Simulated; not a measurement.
# B chain started as a strip of triangles: one chain at several levels of theory, part 2 of 3

How many channels does the B chain started as a strip of triangles carry, and how sure is the answer?

DFT PBE, plane waves, PAW; relaxation of a chain's period (the session's first sound run).

So far. Step 2 (The relaxed wire, level PBE, cutoff 420 eV): The cell's length comes to 1.609 Å with no moment.

### 3. The wire at its relaxed period, level PBE, cutoff 420 eV

This step: DFT PBE, plane waves, PAW; channels and complex bands of a perfect chain.

At the relaxed period the Bloch states of the perfect chain are found at each energy: those that move forward count the open channels, and those that decay describe how a disturbance dies away inside the wire itself. An energy step of 0.035 eV is under the 0.039 eV that the program asks for its thermal average at 300 K.

The input, input.yaml:

```yaml
crystal:
  lattice:
    - [9.0, 0.0, 0.0]
    - [0.0, 7.5, 0.0]
    - [0.0, 0.0, 1.6089242594]
  atoms:
    - { symbol: B, position: [0.417167245, 0.5, 0.0] }
    - { symbol: B, position: [0.582832755, 0.5, 0.5] }
kpoints:
  mp_grid: { grid: [1, 1, 50] }
  band_path: { path: ["Γ", Z], npoints: 60 }
scf:
  occupations: { method: fermi_dirac, width: 0.05 }
hamiltonian:
  xc: pbe
output:
  transmission:
    e_range: [-2, 2]
    de: 0.035
    kmesh: [1, 1]
    reduced_basis: true
    leads: [[0, 0]]
  dos: { projected: true, e_range: [-6, 4] }
  write_potential: true
  write_density: true
  volumetric_format: npy
  elf: true
```

Started as:

```console
> dft run input.yaml --threads 4 --pin off --max-ram 8192MiB --backend cpu --events-out ev --progress --plain --runs-dir out
```

Numbers of over 12 decimals in the logs are rounded to 6 here.

What it wrote:

```text
[...]
Crystal: 2 atoms, lattice volume = 108.602 Å³
Basis set: ecut = 420 eV, 2143 PW (Γ)
Bands: 7, of which v1, the nominal top of the filled ones, is band 3 counted from 1 (2 counted from 0)
Symmetry: 8 space group operations
[...]
k-points: 26 of 50
[...]
SCF iter   1: F=—  HF=-310.511432 eV  |F-HF|=—  |Δ(HF+E_count)|=         —  Δρ=3.87e-3  dr2=1.35e-2  ethr=1.77e-3  ⟨swp⟩=5.4  Hψ=1550  notcnv=0
[...]
SCF iter   6: F=-310.516408 eV  HF=-310.516408 eV  |F-HF|=1.00e-9  |Δ(HF+E_count)|=   1.97e-7  Δρ=1.41e-6  dr2=1.35e-9  ethr=1.40e-9  ⟨swp⟩=3.8  Hψ=916  notcnv=0
SCF 1 converged in 6 iterations: F = -310.516408 eV  dr2 = 1.35e-9
[...]
NSCF: frozen V_eff on 61 k-points
transmission: 2 of 12 steps passed
transmission: 4 of 12 steps passed
[...]
transmission: 12 of 12 steps passed
WARN: The output density's exchange-correlation potential varies sharply where the density is thin. Do not read a vacuum level from v_tot or v_xc, or from such a field of the output density. On a cell that repeats whose density bears no net charge and no dipole along the vacuum's axis use v_es (v_loc + v_h of the components); under efield.dipole_correction with no amplitude use v_es + v_field, which holds any externa [...]
SCF converged after 6 iterations
Free energy (F): -310.516408 eV
[...]
Internal energy: -310.515272 eV  (E = F + TS)
E sigma→0 (E₀):  -310.515840 eV
Entropy (-TS):   -0.001136 eV (-0.568 meV/atom)
Fermi energy:    -3.298322 eV
[...]
--- Band table (eV; the first three rows and the last of 26) ---
[...]
--- Transmission ---
  basis      : 595 plane waves across, 2 finite elements along
  points     : 1, standing for a mesh of 1 x 1
  filling    : by the input's occupations and mesh, since the crystals that have channels conduct as metals do. If one of these is a semiconductor, that mesh has misplaced its level
  energies   : 115 from -2.000000 to 1.990000 eV about the Fermi level, 0.035000 eV apart; the leads are filled to 0.000000 eV, and channels, transmission and decay are at -0.005000 eV
  crystal 0  : B2, at the sites [0, 0], period 1.6089 Å: whole cells are its period
    offset         : up to 0.0000 Å between an atom of the period and one for which it stands
    filled         : 18.9 meV over the level at which it is neutral
    channels       : 2.000000e0 a spin
    conductance    : 2.2957e14 S/m² at 300 K; may be off by some 0.0 % by where its bands' edges are placed, 0.0 % from the distance to neutral
```

It took 13 s on 4 threads of Arm Neoverse V1, shared host; peak memory 0.43 GiB.

In the SCF lines HF is the Harris–Foulkes energy and dr2 the Hartree energy of the density residual, in eV; the loop may stop once dr2 is under the threshold and the program's other checks hold. Hψ counts applications of the Hamiltonian.

Numbers from this step:

```
energy at zero smearing                                  : -310.5158 eV
channels at the energy nearest the Fermi level, one spin : 2
conductance of the lead as this run defines it           : 2.000 G₀
band gap                                                 : 0 eV
```

Table of open channels of the lead, one spin by energy, zero at the Fermi level:

| energy (eV) | open channels of the lead, one spin |
| --- | --- |
| -2.000 | 2 |
| -1.790 | 2 |
| -1.615 | 2 |
| -1.405 | 2 |
| -1.195 | 2 |
| -0.985 | 2 |
| -0.810 | 2 |
| -0.600 | 2 |
| -0.390 | 2 |
| -0.215 | 2 |
| -0.005 | 2 |
| 0.205 | 2 |
| 0.415 | 2 |
| 0.590 | 2 |
| 0.800 | 2 |
| 1.010 | 2 |
| 1.185 | 2 |
| 1.395 | 2 |
| 1.605 | 3 |
| 1.815 | 3 |

The slowest values at each energy, most degenerate partners merged, listed up to 1.5 1/Å. Table of Im kz of the slowest decaying states by energy, zero at the Fermi level:

| energy (eV) | decay 1 (Å⁻¹) | decay 2 (Å⁻¹) | decay 3 (Å⁻¹) | decay 4 (Å⁻¹) |
| --- | --- | --- | --- | --- |
| -2.0000 | 0.408 | 0.970 | 1.30 | 1.40 |
| -1.7550 | 0.434 | 0.935 | 1.28 | 1.37 |
| -1.5100 | 0.455 | 0.899 | 1.25 | 1.35 |
| -1.2650 | 0.474 | 0.861 | 1.22 | 1.32 |
| -0.9850 | 0.491 | 0.815 | 1.19 | 1.30 |
| -0.7400 | 0.505 | 0.773 | 1.16 | 1.27 |
| -0.4950 | 0.516 | 0.728 | 1.13 | 1.25 |
| -0.2500 | 0.525 | 0.680 | 1.10 | 1.22 |
| -0.0050 | 0.533 | 0.628 | 1.07 | 1.19 |
| 0.2400 | 0.539 | 0.572 | 1.04 | 1.17 |
| 0.4850 | 0.510 | 0.543 | 1.01 | 1.14 |
| 0.7650 | 0.427 | 0.547 | 0.973 | 1.11 |
| 1.0100 | 0.338 | 0.549 | 0.938 | 1.08 |
| 1.2550 | 0.215 | 0.550 | 0.902 | 1.05 |
| 1.5000 | 0.549 | 0.865 | 1.01 | 1.11 |
| 1.7450 | 0.547 | 0.825 | 0.982 | 1.08 |

The electronic bands at the labelled points (eV, zero at the Fermi level):

| point | band 1 | band 2 | band 3 | band 4 | band 5 | band 6 | band 7 |
| --- | --- | --- | --- | --- | --- | --- | --- |
| Γ | -13.42 | -6.11 | -4.16 | -2.80 | 1.42 | 4.25 | 5.40 |
| halfway | -11.04 | -4.24 | -0.70 | 0.59 | 4.77 | 7.67 | 8.10 |
| Z | -5.17 | -5.17 | 7.75 | 7.75 | 8.54 | 8.54 | 10.17 |

The electronic bands as a text plot (rows in eV, shown from -8.0 to 5.4 only):

```
    5.1 |            ****            **            ** **
    4.6 |   *********              **             *  *
    4.0 |***                    ***             ** **
    3.4 |                    ***              **  *
    2.9 |                ****                *   *
    2.3 |            ****                 ***  **
    1.8 |    ********                   **   **
    1.2 |****                         **   **
    0.7 |                            *   **
    0.1 |                         ***  **
   -0.5 |                      ***   **
   -1.0 |                  ****    **
   -1.6 |              ****     ***
   -2.1 |          ****      ***
   -2.7 |**********      ****
   -3.3 |            ****                    *********
   -3.8 |    ********                 *******         *****
   -4.4 |****                    *****                     ****
   -4.9 |                  ******                              **
   -5.5 |           *******                                    **
   -6.0 |***********                                        ***
   -6.6 |                                                ***
   -7.2 |                                              **
   -7.7 |                                           ***
         Γ                                                      Z
```

ELF in the ca plane at fractional y = 0.500, with atoms of B within 0.2 Å of it. It is the smooth field of the valence electrons, not physical close to the nuclei.

Ten even steps from '0' (0.00) to '9' (0.95), each cell a mean:
```
000000000
000000000
000000000
000000000
222222222
555444455
887777778
999877899
998644689
997200279
886311368
777766777
346788764
004899840
126999962
678999987
778888887
566666666
333333333
111111111
000000000
000000000
000000000
000000000
```
Columns run along c (1.6 Å), rows up along a (9.0 Å). Atoms in or near the plane, at fractional coordinates: B at (0.00, 0.42), B at (0.50, 0.58).

Valence density in the ca plane at fractional y = 0.500, with atoms of B within 0.2 Å of it. It is the smooth field of the valence electrons, not physical close to the nuclei.

Ten even steps from '0' (0.0 e/Å³) to '9' (1.1 e/Å³), each cell a mean:
```
000000000
000000000
000000000
000000000
000000000
000000000
001111110
222222222
666655666
999633699
999755799
888888888
778888887
358999985
457888875
444444444
111111111
000000000
000000000
000000000
000000000
000000000
000000000
000000000
```
Columns run along c (1.6 Å), rows up along a (9.0 Å). Atoms in or near the plane, at fractional coordinates: B at (0.00, 0.42), B at (0.50, 0.58).

Electrostatic potential energy in the ca plane at fractional y = 0.500, with atoms of B within 0.2 Å of it. With pseudopotentials it is smooth inside the atoms' cores, unlike the true potential.

Values in eV, 24 rows by 9 columns, each cell a mean:
```
  2   2   2   2   2   2   2   2   2
  2   2   2   2   2   2   2   2   2
  2   2   2   2   2   2   2   2   2
  2   2   2   2   2   2   2   2   2
  2   2   2   2   2   2   2   2   2
  2   2   2   2   2   2   2   2   2
  1   1   1   0   0   0   0   1   1
 -2  -2  -4  -6  -7  -7  -6  -4  -2
 -8 -11 -21 -34 -42 -42 -34 -21 -11
-13 -23 -42 -60 -63 -63 -60 -42 -23
-12 -19 -34 -50 -58 -58 -50 -34 -19
-15 -15 -17 -21 -24 -24 -21 -17 -15
-44 -40 -30 -19 -12 -12 -19 -30 -40
-64 -63 -52 -32 -16 -16 -32 -52 -63
-57 -55 -42 -25 -12 -12 -25 -42 -55
-21 -18 -12  -7  -4  -4  -7 -12 -18
 -2  -2  -1   0   0   0   0  -1  -2
  1   1   1   2   2   2   2   1   1
  2   2   2   2   2   2   2   2   2
  2   2   2   2   2   2   2   2   2
  2   2   2   2   2   2   2   2   2
  2   2   2   2   2   2   2   2   2
  2   2   2   2   2   2   2   2   2
  2   2   2   2   2   2   2   2   2
```
Columns run along c (1.6 Å; values clipped at the 3rd and 97th percentile), rows up along a (9.0 Å). Atoms in or near the plane, at fractional coordinates: B at (0.00, 0.42), B at (0.50, 0.58).

By hand: the program gives 2.2957 × 10^14 S/m² over the cell's cross-section of 67.50 Å² = 6.750 × 10^-19 m², so one cell conducts 1.550 × 10^-4 S. Divided by G0 = 2e²/h = 7.748 × 10^-5 S this is 2.00 G0, a resistance of 6.45 kΩ.

At the computed energy nearest the Fermi level there are 2 channels a spin, and the thermal average gives 2.00 G₀.

### 4. Relaxation of atoms and period

This step: DFT LDA, plane waves, PAW; relaxation of a chain's period.

The relaxation is repeated under another functional. LDA has no gradient terms and tends to overbind, so it marks the short end of the likely bond lengths.

The input, input.yaml:

```yaml
crystal:
  lattice:
    - [9.0, 0.0, 0.0]
    - [0.0, 7.5, 0.0]
    - [0.0, 0.0, 1.64388]
  atoms:
    - { symbol: B, position: [0.421973333, 0.5, 0.0], spin: 0.3 }
    - { symbol: B, position: [0.578026667, 0.5, 0.5], spin: 0.3 }
magnetization:
  spin_polarized: true
kpoints:
  mp_grid: { grid: [1, 1, 49] }
scf:
  occupations: { method: fermi_dirac, width: 0.05 }
hamiltonian:
  xc: lda
relax:
  cell: { fix: [a, b, alpha, beta, gamma] }
  max_steps: 60
```

What it wrote:

```text
[...]
Crystal: 2 atoms, lattice volume = 110.962 Å³
Basis set: ecut = 420 eV, 2187 PW (Γ)
Bands: 8, of which v1, the nominal top of the filled ones, is band 3 counted from 1 (2 counted from 0)
Symmetry: 8 space group operations
[...]
k-points: 25 of 49
[...]
Starting moments: Σ|m| = 0.6 μB on 2 of 2 sites
[...]
0.000000       0.032721       0.000000
        0.000000       0.000000      -0.020637
  P = ⅓ Tr σ = -0.0079 GPa (-0.079 kbar)
--- Relaxed structure (5 steps of the walk, 5 accepted, 1 SCFs on fresh bases) ---
[...]
cell:  # Å, volume = 107.8966 Å³
    - [9.0, 0.0, 0.0]
    - [0.0, 7.5, 0.0]
    - [0.0, 0.0, 1.598468]
  atoms:
    - { symbol: B, position: [0.418541, 0.5, 0.0] }
    - { symbol: B, position: [0.581459, 0.5, 0.5] }
[key lines of the parts left out:]
SCF converged after 5 iterations
Magnetization: 0.0000 μB (3.0000 up, 3.0000 down)
Free energy (F): -297.818120 eV
Fermi energy:    -3.532984 eV
```

Elapsed: 6.2 s, on 4 threads; peak memory 0.33 GiB; 20 s of CPU time.

Relaxation path:

| step | energy less that of the first step (eV) | largest force component (eV/Å) | pressure (GPa) | volume (Å³) |
| --- | --- | --- | --- | --- |
| 1 | 0.0000 | 0.8197 | -0.76 | 110.96 |
| 2 | -0.0469 | 0.5921 | -0.18 | 109.25 |
| 3 | -0.0666 | 0.0543 | 0.12 | 107.61 |
| 4 | -0.0670 | 0.0043 | -0.01 | 107.93 |
| 5 | -0.0670 | 0.0006 | 0.00 | 107.90 |
| 6* | -0.0661 | 0.0005 | -0.01 | 107.90 |

Relaxation steps marked * repeat the geometry before them on a plane-wave basis chosen anew for their cell, so energy and pressure can jump there.

The run keeps the 8 symmetry operations that it works with, so distortions that break them were not tested.

| cell as run | before | after | change |
| --- | --- | --- | --- |
| c (Å) | 1.644 | 1.598 | -2.8 % |

The atoms that moved most (Å, along periodic axes as changes of fractional coordinates times the final cell, across vacuum about the mean position):

| atom | dx | dy | dz | length |
| --- | --- | --- | --- | --- |
| B1 | -0.031 | 0.000 | 0.000 | 0.031 |
| B2 | 0.031 | 0.000 | 0.000 | 0.031 |

Final coordinates:

```xyz
2
Lattice="9.0000 0.0000 0.0000 0.0000 7.5000 0.0000 0.0000 0.0000 1.5985" Properties=species:S:1:pos:R:3
B     3.7669    3.7500    0.0000
B     5.2331    3.7500    0.7992
```

The cell's length comes to 1.598 Å, -0.6 % against the first run, with no moment.

The cell shrank by 2.8 % in its periodic edges. From the first step to the last the energy fell by 0.066 eV, across changes of basis, and the largest move was 0.031 Å (B1 and 1 other atom alike).

### 5. Bands of the perfect wire, level LDA, cutoff 420 eV

This step: DFT LDA, plane waves, PAW; channels and complex bands of a perfect chain.

The channels are counted again under LDA, at the period that it gave.

The input, input.yaml:

```yaml
crystal:
  lattice:
    - [9.0, 0.0, 0.0]
    - [0.0, 7.5, 0.0]
    - [0.0, 0.0, 1.5984676451]
  atoms:
    - { symbol: B, position: [0.418540808, 0.5, 0.0] }
    - { symbol: B, position: [0.581459192, 0.5, 0.5] }
kpoints:
  mp_grid: { grid: [1, 1, 51] }
  band_path: { path: ["Γ", Z], npoints: 60 }
scf:
  occupations: { method: fermi_dirac, width: 0.05 }
hamiltonian:
  xc: lda
output:
  transmission:
    e_range: [-2, 2]
    de: 0.035
    kmesh: [1, 1]
    reduced_basis: true
    leads: [[0, 0]]
  dos: { projected: true, e_range: [-6, 4] }
```

What it wrote:

```text
[...]
Crystal: 2 atoms, lattice volume = 107.897 Å³
Basis set: ecut = 420 eV, 2123 PW (Γ)
Bands: 7, of which v1, the nominal top of the filled ones, is band 3 counted from 1 (2 counted from 0)
Symmetry: 8 space group operations
[...]
k-points: 26 of 51
[...]
Fermi energy:    -3.558248 eV
[...]
--- Band table (eV; the first three rows and the last of 26) ---
[...]
--- Transmission ---
  basis      : 595 plane waves across, 2 finite elements along
  points     : 1, standing for a mesh of 1 x 1
[...]
crystal 0  : B2, at the sites [0, 0], period 1.5985 Å: whole cells are its period
[...]
filled         : 26.0 meV under the level at which it is neutral
    channels       : 2.000000e0 a spin
[...]
[key lines of the parts left out:]
SCF converged after 6 iterations
Free energy (F): -297.816970 eV
```

It took 12 s on 4 threads; peak memory 0.43 GiB.

At the computed energy nearest the Fermi level there are 2 channels a spin, and the thermal average gives 2.00 G₀.

### 6. Relaxation of atoms and period

This step: DFT PBEsol, plane waves, PAW; relaxation of a chain's period.

The relaxation is repeated under another functional. PBEsol weakens PBE's gradient terms and usually lands between LDA and PBE.

The input, input.yaml:

```yaml
crystal:
  lattice:
    - [9.0, 0.0, 0.0]
    - [0.0, 7.5, 0.0]
    - [0.0, 0.0, 1.64388]
  atoms:
    - { symbol: B, position: [0.421973333, 0.5, 0.0], spin: 0.3 }
    - { symbol: B, position: [0.578026667, 0.5, 0.5], spin: 0.3 }
magnetization:
  spin_polarized: true
kpoints:
  mp_grid: { grid: [1, 1, 49] }
scf:
  occupations: { method: fermi_dirac, width: 0.05 }
hamiltonian:
  xc: pbesol
relax:
  cell: { fix: [a, b, alpha, beta, gamma] }
  max_steps: 60
```

What it wrote:

```text
[...]
Crystal: 2 atoms, lattice volume = 110.962 Å³
Basis set: ecut = 420 eV, 2187 PW (Γ), exchange–correlation on 128×108×24 points (8 copies of the dense FFT grid, shifted against one another)
Bands: 8, of which v1, the nominal top of the filled ones, is band 3 counted from 1 (2 counted from 0)
Symmetry: 8 space group operations
[...]
0.000000       0.034581       0.000000
        0.000000       0.000000      -0.034838
  P = ⅓ Tr σ = -0.0173 GPa (-0.173 kbar)
--- Relaxed structure (4 steps of the walk, 4 accepted, 1 SCFs on fresh bases) ---
[...]
cell:  # Å, volume = 108.5576 Å³
    - [9.0, 0.0, 0.0]
    - [0.0, 7.5, 0.0]
    - [0.0, 0.0, 1.608261]
  atoms:
    - { symbol: B, position: [0.417531, 0.5, 0.0] }
    - { symbol: B, position: [0.582469, 0.5, 0.5] }
[key lines of the parts left out:]
SCF converged after 4 iterations
Magnetization: -0.0000 μB (3.0000 up, 3.0000 down)
Free energy (F): -303.739423 eV
Fermi energy:    -3.386851 eV
```

It took 5.6 s on 4 threads; peak memory 0.35 GiB; 20 s of CPU time.

Step by step:

| step | energy less that of the first step (eV) | largest force component (eV/Å) | pressure (GPa) | volume (Å³) |
| --- | --- | --- | --- | --- |
| 1 | 0.0000 | 1.1724 | -0.15 | 110.96 |
| 2 | -0.0449 | 0.8021 | 0.15 | 109.62 |
| 3 | -0.0699 | 0.0720 | 0.00 | 108.44 |
| 4 | -0.0701 | 0.0073 | -0.01 | 108.56 |
| 5* | -0.0694 | 0.0072 | -0.02 | 108.56 |

Relaxation steps marked * repeat the geometry before them on a plane-wave basis chosen anew for their cell, so energy and pressure can jump there.

The run keeps the 8 symmetry operations that it works with, so distortions that break them were not tested.

| cell as run | before | after | change |
| --- | --- | --- | --- |
| c (Å) | 1.644 | 1.608 | -2.2 % |

The atoms that moved most (Å, along periodic axes as changes of fractional coordinates times the final cell, across vacuum about the mean position):

| atom | dx | dy | dz | length |
| --- | --- | --- | --- | --- |
| B1 | -0.040 | 0.000 | 0.000 | 0.040 |
| B2 | 0.040 | 0.000 | 0.000 | 0.040 |

The relaxed structure:

```xyz
2
Lattice="9.0000 0.0000 0.0000 0.0000 7.5000 0.0000 0.0000 0.0000 1.6083" Properties=species:S:1:pos:R:3
B     3.7578    3.7500    0.0000
B     5.2422    3.7500    0.8041
```

The cell's length comes to 1.608 Å, -0.0 % against the first run, with no moment.

The cell shrank by 2.2 % in its periodic edges. First to last step the energy falls by 0.069 eV, across changes of basis; the largest move, 0.040 Å, is that of B1 and 1 other atom alike.

### 7. The perfect wire, level PBEsol, cutoff 420 eV

This step: DFT PBEsol, plane waves, PAW; channels and complex bands of a perfect chain.

The channels are counted again under PBEsol, at the period that it gave.

The input, input.yaml:

```yaml
crystal:
  lattice:
    - [9.0, 0.0, 0.0]
    - [0.0, 7.5, 0.0]
    - [0.0, 0.0, 1.608261406]
  atoms:
    - { symbol: B, position: [0.417531131, 0.5, 0.0] }
    - { symbol: B, position: [0.582468869, 0.5, 0.5] }
kpoints:
  mp_grid: { grid: [1, 1, 50] }
  band_path: { path: ["Γ", Z], npoints: 60 }
scf:
  occupations: { method: fermi_dirac, width: 0.05 }
hamiltonian:
  xc: pbesol
output:
  transmission:
    e_range: [-2, 2]
    de: 0.035
    kmesh: [1, 1]
    reduced_basis: true
    leads: [[0, 0]]
  dos: { projected: true, e_range: [-6, 4] }
```

What it wrote:

```text
[...]
Crystal: 2 atoms, lattice volume = 108.558 Å³
Basis set: ecut = 420 eV, 2143 PW (Γ)
Bands: 7, of which v1, the nominal top of the filled ones, is band 3 counted from 1 (2 counted from 0)
Symmetry: 8 space group operations
[...]
k-points: 26 of 50
[...]
Fermi energy:    -3.348456 eV
[...]
--- Band table (eV; the first three rows and the last of 26) ---
[...]
--- Transmission ---
  basis      : 595 plane waves across, 2 finite elements along
  points     : 1, standing for a mesh of 1 x 1
[...]
crystal 0  : B2, at the sites [0, 0], period 1.6083 Å: whole cells are its period
[...]
filled         : 16.0 meV over the level at which it is neutral
    channels       : 2.000000e0 a spin
[...]
[key lines of the parts left out:]
SCF converged after 6 iterations
Free energy (F): -303.739645 eV
```

The job ended after 11 s (4 threads; peak memory 0.41 GiB).

Open channels of the lead, one spin against energy, zero at the Fermi level:

| energy (eV) | open channels of the lead, one spin |
| --- | --- |
| -2.000 | 2 |
| -1.895 | 2 |
| -1.790 | 2 |
| -1.685 | 2 |
| -1.615 | 2 |
| -1.510 | 2 |
| -1.405 | 2 |
| -1.300 | 2 |
| -1.195 | 2 |
| -1.090 | 2 |
| -0.985 | 2 |
| -0.915 | 2 |
| -0.810 | 2 |
| -0.705 | 2 |
| -0.600 | 2 |
| -0.495 | 2 |
| -0.390 | 2 |
| -0.285 | 2 |
| -0.215 | 2 |
| -0.110 | 2 |
| -0.005 | 2 |
| 0.100 | 2 |
| 0.205 | 2 |
| 0.310 | 2 |
| 0.415 | 2 |
| 0.485 | 2 |
| 0.590 | 2 |
| 0.695 | 2 |
| 0.800 | 2 |
| 0.905 | 2 |
| 1.010 | 2 |
| 1.115 | 2 |
| 1.185 | 2 |
| 1.290 | 2 |
| 1.395 | 2 |
| 1.500 | 3 |
| 1.605 | 3 |
| 1.710 | 3 |
| 1.815 | 3 |
| 1.885 | 3 |

At the computed energy nearest the Fermi level there are 2 channels a spin, and the thermal average gives 2.00 G₀.

(Part 2 of 3 ends here.)

[Logs are printed without paths, hosts, clocks, repeated set-up lines and the standing remarks that a program may print on its own settings, such as how far it seeks lower states.]

[Hosts, paths, dates, database ids (printed as entryN), source tags and the programs' standing remarks are cut or masked in the printed files.]
